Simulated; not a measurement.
**Notes on Rb₃Sb**

```xyz
8
Lattice="3.0273 5.2435 0.0000 -3.0273 5.2435 0.0000 0.0000 0.0000 10.6922" Properties=species:S:1:pos:R:3 pbc="T T T"
Sb   -0.0003    3.4958    2.6730
Sb   -0.0003    6.9911    8.0191
Rb   -0.0003    3.4958    6.2367
Rb   -0.0003    6.9911    0.8907
Rb   -0.0003    3.4958    9.8015
Rb    0.0000    6.9916    4.4554
Rb    0.0000    0.0000    2.6730
Rb    0.0000    0.0000    8.0191
```

The numbers come from plane-wave PAW DFT: PBEsol, no spin polarisation, 420 eV, 7×7×3 Γ-centred k points, fermi-dirac occupations (width 0.1 eV). Nothing was relaxed.

(1) Which element gives electrons and which takes them?

(2) Metal or insulator?

(3) What is the formation energy?

(4) What do density and ELF say about some of the short contacts?

(5) What does the stress say?

Origin: a known structure type with other elements, at an estimated volume, so it need not be a known compound. Caveats: the gap is not wide against the smearing.

## Answers

(1) Bader charges in e: Rb +0.61, Sb -1.83. In the mean Rb gives up most and Sb takes most.

(2) Counting bands on this mesh leaves a gap of 0.21 eV, but it is narrow, so a finer mesh and a narrower smearing would have to settle it.

(3) -0.34 eV an atom against the elements' usual phases (free molecules for gases, crystals otherwise, with no correction for O₂ or N₂), so it is bound against them; other compounds may still compete. Relaxing would lower it.

(4) Sb–Rb at 3.50 Å: least valence density 0.10 e/Å³ and ELF 0.10 there. Rb–Rb at 3.56 Å: least valence density 0.04 e/Å³ and ELF 0.02 there. These are pseudo-fields; inside the PAW spheres they differ from the all-electron ones.

(5) The pressure is 1.6 GPa (compression positive), so with the atoms held at these fractions the cell would first expand.

Timing: the run behind this (8 atoms in its input) took 81 s of wall time on one thread (processor not recorded). The program was a development build.
